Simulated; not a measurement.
**Trial structures of Zn2GaO2: starts and ends**

These are results of DFT PBE, scalar-relativistic, plane waves, PAW, not measurements. All cells share a 420 eV cutoff and Γ-centred k meshes spaced at most about 0.3 Å⁻¹ (about 0.25 or finer for metals, 2π included). No spin polarisation in the final relaxations.

Each guess was relaxed in cell and atoms at zero pressure, within the symmetry of its start. Temperature and zero-point effects are left out. Coordination counts O atoms around Ga and Zn (those within 1.25 times the shortest such distance or 1.15 times the sum of covalent radii, 1.27 where that leaves under three; a plus sign parts nearer from farther groups; the shortest distance is added where it exceeds 1.18 times the sum of covalent radii).

| guess | made from | start group | V start (Å³/atom) | end group | V end (Å³/atom) | coordination at the end | gap on mesh (eV) | E over the lowest end (meV/atom) |
| --- | --- | --- | --- | --- | --- | --- | --- | --- |
| 1 | ZrCo2Si2 type | I4/mmm | 12.8 | I4/mmm | 13.6 | Zn 4, Ga 8 from 3.0 Å | 0 | 245 |
| 2 | random cell | P6/mmm | 13.4 | ? | ? | ? | ? | ? |
| 3 | random cell | P6/mmm | 8.3 | P6/mmm | 18.1 | Zn 2, Ga 6 from 3.1 Å | 0 | 442 |
| 4 | random cell | P4/mmm | 13.5 | P4/mmm | 15.9 | Zn 2, Ga 6 from 2.6 Å | 0 | 827 |
| 5 | Y2SO2 type | P-3m1 | 12.1 | P-3m1 | 15.7 | Zn 3+1, Ga 6 from 3.5 Å | 0 | 0 |
| 6 | random cell | P4mm | 16.2 | P4/mmm | 20.3 | Zn 2, Ga 4 from 2.7 Å | 0 | 385 |

Guess 2 as it starts:

```
Zn Ga O
1.0
     4.87093    0.00000    0.00000
    -2.43547    4.21835    0.00000
     0.00000    0.00000    3.25139
Zn Ga O
2 1 2
Direct
  0.33333 0.66667 0.50000
  0.66667 0.33333 0.50000
  0.00000 0.00000 0.50000
  0.33333 0.66667 0.00000
  0.66667 0.33333 0.00000
```

**Question.** Predict the end of this guess and its energy over the lowest end.

**Answer.** It ends in space group P6/mmm (No. 191), with a = 5.956 Å, c = 3.495 Å, 21.5 Å³/atom and no gap. It lies 0.56 eV/atom over the lowest end, above guess 3 and below guess 4. Counting O atoms around Ga and Zn, this end has Zn 2, Ga 12 from 3.9 Å and the lowest (guess 5) has Zn 3+1, Ga 6 from 3.5 Å.

```
Zn Ga O
1.0
     5.95557    0.00000    0.00000
    -2.97778    5.15767    0.00000
     0.00000    0.00000    3.49512
Zn Ga O
2 1 2
Direct
  0.33333 0.66667 0.50000
  0.66667 0.33333 0.50000
  0.00000 0.00000 0.50000
  0.33333 0.66667 0.00000
  0.66667 0.33333 0.00000
```

Formation energies are uncorrected and refer to the elements' standard structures at the same level (O₂ as a molecule).

**Question.** Is the lowest end bound against the elements?

**Answer.** Yes: its formation energy is −0.89 eV/atom. A negative formation energy is needed for stability but isn't enough: competing phases decide.

No dispersion correction is applied, so the spacing and binding between layers, chains or molecules are poorly described (P-3m1, P6/mmm at 18.1 Å³/atom, P6/mmm at 21.5 Å³/atom), and this can change margins and order among such cells. In P-3m1, I4/mmm, P4/mmm at 20.3 Å³/atom, P6/mmm at 18.1 Å³/atom, P6/mmm at 21.5 Å³/atom and others an odd number of electrons in the primitive cell allows no gap without spin; a larger cell or a magnetic state could open one. A magnetic state wasn't ruled out in cells without spin, among them I4/mmm. Cells relaxed within their symmetry can be saddle points. A lower structure may well exist outside this small set. Some candidate types were left out of the draw beforehand, so a known form may be missing.

The energies separate by how well zinc is bound to oxygen: the two ends with more than two oxygen neighbours around Zn lie below all four with only two. Within each group the count doesn't settle the order, and closer Ga–O contact brings no evident gain, since guess 4 has the shortest such distance and the highest energy. Two Zn²⁺ already balance two O²⁻, leaving gallium formally zero-valent. Its long distances to oxygen fit this picture, and the states that close the gap are probably largely Ga s and p in character.

Guess 2 ends as straight Zn–O chains with gallium between them. Every atom sits on a site fixed by symmetry, so only the cell could respond; it expanded, relieving the compressed Zn–O contacts, but the chains could neither buckle nor link up. The lowest end's negative formation energy probably reflects mainly Zn–O bonding, so it is no evidence that ZnO gains anything by taking up metallic gallium.

Cost: 6 of the runs behind this (PBE cell relaxation; inputs of 5 atoms) took 34 s to 3 min of wall time each (median 1.8 min), on one thread of Arm Neoverse V1. Launch command: `dft run input.yaml --threads 1 --pin off --max-ram 2560MiB --backend cpu --events-out ev --progress --plain --runs-dir out`. The hosts were shared, so the times are rough. The program was a development build.
